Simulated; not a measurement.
**Settings compared: Ca$_{2}$Ga$_{2}$N$_{2}$F**

The command:

```bash
dft run input.yaml --threads 1 --pin off --max-ram 2560MiB --backend cpu --events-out ev --progress --plain --runs-dir out
```

input.yaml:

```yaml
crystal:
  lattice:
    - [3.740376, 0.016221, -0.122863]
    - [0.016221, 3.707516, 0.039771]
    - [-0.260113, 0.084198, 7.995249]
  atoms:
    - { symbol: Ga, position: [0.993245, 0.478176, 0.110924] }
    - { symbol: Ga, position: [0.535198, 0.972851, 0.917288] }
    - { symbol: Ca, position: [0.060709, 0.496874, 0.657493] }
    - { symbol: Ca, position: [0.526308, 0.986504, 0.354697] }
    - { symbol: "N", position: [0.995148, 0.473283, 0.342675] }
    - { symbol: "N", position: [0.500779, 0.94087, 0.687035] }
    - { symbol: F, position: [0.574712, 0.524171, 0.975803] }
kpoints:
  mp_grid: { grid: [5, 5, 3], shift: [0.0, 0.0, 0.0] }
magnetization:
  spin_polarized: true
scf:
  occupations: { method: fermi_dirac, width: 0.133 }
hamiltonian:
  pseudopotentials: { kind: paw }
  xc: pbe
total_charge: 1
basis:
  ecutwfc: 420
output:
  forces: true
  stress: true
  eigenvalues: true
```

Origin of the cell: a cell with a point defect, so it need not be a known compound.

Output of this run (shortened):

```
band count auto-derived: 39 (N_el = 62.0; filled up to band 31; 38 by the electrons, moments and atoms)
Pseudopotentials: kind: paw
Pseudopotential: Ga, paw, valence charge 13, recommended cutoff 420 eV (normal), Ga.paw
Pseudopotential: Ca, paw, valence charge 10, recommended cutoff 420 eV (normal), Ca.paw
Pseudopotential: N, paw, valence charge 5, recommended cutoff 420 eV (normal), N.paw
Pseudopotential: F, paw, valence charge 7, recommended cutoff 420 eV (normal), F.paw
Functional definition: PBE
  exchange = pbe_x(kappa = kappa, mu = beta*pi^2/3)
  correlation = pbe_c(beta = beta)
Crystal: 7 atoms, lattice volume = 110.741 Å³
Basis set: ecut = 420 eV, 2169 PW (Γ), exchange–correlation on 54×50×108 points (8 copies of the dense FFT grid, shifted against one another)
Bands: 39, of which v1, the nominal top of the filled ones, is band 31 counted from 1 (30 counted from 0)
[… 11 lines left out …]
Initial density: superposition of atomic densities (chi_scale 0.1, normalization cell, long waves 21 % of neutral atoms scaled as one to the charged cell's electrons (reshape's long-wave potential 1.21 eV rms, cloud 2.47 Å wide))
Functional: x = pbe(κ = 0.804, μ = 0.219515), c = pbe(β = 0.066725)
SCF iter   1: F=—  HF=-12810.547859 eV  Δρ=1.55e-1  dr2=2.20e2  dr2_m=0.00e0  M=0.000 μB ∫|m|=0.000 μB
SCF iter   2: F=—  HF=-12793.074381 eV  Δρ=4.63e-2  dr2=2.93e1  dr2_m=0.00e0  M=0.000 μB ∫|m|=0.000 μB
SCF iter   3: F=—  HF=-12790.383826 eV  Δρ=2.98e-2  dr2=1.93e1  dr2_m=0.00e0  M=0.000 μB ∫|m|=0.000 μB
SCF iter   4: F=—  HF=-12786.672836 eV  Δρ=1.56e-2  dr2=4.94e0  dr2_m=0.00e0  M=0.000 μB ∫|m|=0.000 μB  defer=4
SCF iter   5: F=—  HF=-12783.701544 eV  Δρ=3.77e-2  dr2=3.98e0  dr2_m=5.99e-1  M=2.624 μB ∫|m|=2.642 μB  defer=15
[… 10 lines left out …]
SCF iter  16: F=—  HF=-12785.639822 eV  Δρ=2.67e-5  dr2=4.27e-6  dr2_m=0.00e0  M=0.000 μB ∫|m|=0.000 μB  defer=37
SCF iter  17: F=—  HF=-12785.639821 eV  Δρ=1.03e-5  dr2=1.76e-6  dr2_m=0.00e0  M=0.000 μB ∫|m|=0.000 μB  defer=37
SCF iter  18: F=—  HF=-12785.639821 eV  Δρ=4.68e-6  dr2=5.64e-7  dr2_m=0.00e0  M=0.000 μB ∫|m|=0.000 μB  defer=37
SCF iter  19: F=—  HF=-12785.639821 eV  Δρ=3.80e-6  dr2=1.64e-7  dr2_m=0.00e0  M=0.000 μB ∫|m|=0.000 μB  defer=37
SCF iter  20: F=-12785.639821 eV  HF=-12785.639821 eV  Δρ=1.43e-6  dr2=2.34e-8  dr2_m=0.00e0  M=0.000 μB ∫|m|=0.000 μB
SCF 1 converged in 20 iterations: F = -12785.639821 eV  dr2 = 2.34e-8
SCF converged after 20 iterations
Magnetization: 0.0000 μB (31.0000 up, 31.0000 down)
Absolute magnetization: 0.0000 μB (∫|ρ↑−ρ↓|)
Spin contamination: 0.0000 ħ² per cell (⟨S²⟩ above its minimum at these occupations)
Per-site moments (μB) at R_I (Å): [(0.0, 0.762590), (0.0, 0.709998), (0.0, 0.966451), (0.0, 1.044612), (0.0, 0.764463), (0.0, 0.760852), (0.0, 0.709998)]
Free energy (F): -12785.639821 eV
Harris-Foulkes:  -12785.639821 eV  (|F-HF|=1.68e-8)
Internal energy: -12785.518604 eV  (E = F + TS)
E sigma→0 (E₀):  -12785.579213 eV
Entropy (-TS):   -0.121217 eV (-17.317 meV/atom)
Fermi energy:    8.038575 eV
--- Per-component energies (eV) ---
  E_band       = -380.664658
  E_kinetic    = 1241.660459
  E_local      = -6889.021790  (includes V_loc(G=0)·N_el)
  E_nonlocal   = 1143.785549
  E_hartree    = 2942.124318
  E_xc         = -603.943287
  E_vxc        = -702.081363  (∫ρ·V_xc dr)
  E_paw        = -6150.911869  (= ΣΔE_a)
  E_vpaw       = -1059.256443  (= ΣTr[D̂ρ^β])
  E_aug_tail   = 0.001943  (compensation charges beyond the density's cutoff)
  E_ewald      = -4469.213927
  E_smearing   = -0.121217  (= −TS)
  E_deformation_potential = 16.066699  (in the stress; not in F)
[… 4 lines left out …]
  atom   3  Ca    -0.464886    -0.479974    -0.605854
  atom   4  Ca    -0.262333    -0.048240     1.029105
  atom   5  N      0.072124     0.178343    -0.642436
  atom   6  N      0.394846     0.709994    -0.209990
  atom   7  F     -1.122837    -3.570959     0.429919
  max |Σ_I F_I| component: 2.87e-4 eV/Å
--- Stress (GPa, compression-positive) ---
       11.479294      -0.400711       5.088783
       -0.400711      23.295673      -4.964000
        5.088782      -4.964001       8.984144
  P = ⅓ Tr σ = 14.5864 GPa (145.864 kbar)
```

The same input was run again with these changes:

1. `kpoints.mp_grid.shift` [0.0, 0.0, 0.0] → [0.5, 0.5, 0.5]
2. `scf.occupations.width` 0.133 → default; `scf.occupations.method` fermi_dirac → tetrahedron; `scf.mixing.algorithm` default → anderson; `scf.mixing.beta` default → 0.9
3. `scf.occupations.method` fermi_dirac → cold; `scf.occupations.width` 0.133 → 0.3; `accuracy` default → low
4. `hamiltonian.dispersion` default → d4

```json
{"run": "base", "end": "converged", "SCF iterations": "20", "P (GPa)": "–", "max force component (eV/Å)": "3.974", "moment (μB)": "0.00", "ΔE(σ→0) (meV/atom)": "0"}
{"run": "1", "end": "converged", "SCF iterations": "19", "P (GPa)": "–", "max force component (eV/Å)": "3.973", "moment (μB)": "0.00", "ΔE(σ→0) (meV/atom)": "-3.76"}
{"run": "2", "end": "converged", "SCF iterations": "21", "P (GPa)": "–", "max force component (eV/Å)": "3.957", "moment (μB)": "0.00", "ΔE(σ→0) (meV/atom)": "0.78"}
{"run": "3", "end": "converged", "SCF iterations": "19", "P (GPa)": "–", "max force component (eV/Å)": "3.957", "moment (μB)": "0.00", "ΔE(σ→0) (meV/atom)": "-1.24"}
{"run": "4", "end": "converged", "SCF iterations": "20", "P (GPa)": "–", "max force component (eV/Å)": "3.968", "moment (μB)": "0.00", "ΔE(σ→0) (meV/atom)": "–"}
```

Energies are compared only where functional, datasets, charge and starting cell are the same.

Not properties of the system: run 3 (too coarse or loose: `scf.occupations.width` = 0.3, `accuracy` = low).

Caveats of the base run: charged cell with a uniform background, whose pressure depends on convention; spin is on but no moment was typed; the k mesh is coarse if the cell is a metal.

Run 2: forces and stress under tetrahedra may miss the slope of the energy.
Run 3: wide smearing.

The base run took 23 s of wall time on 1 CPU thread(s) of a shared host, from the program's own first density.
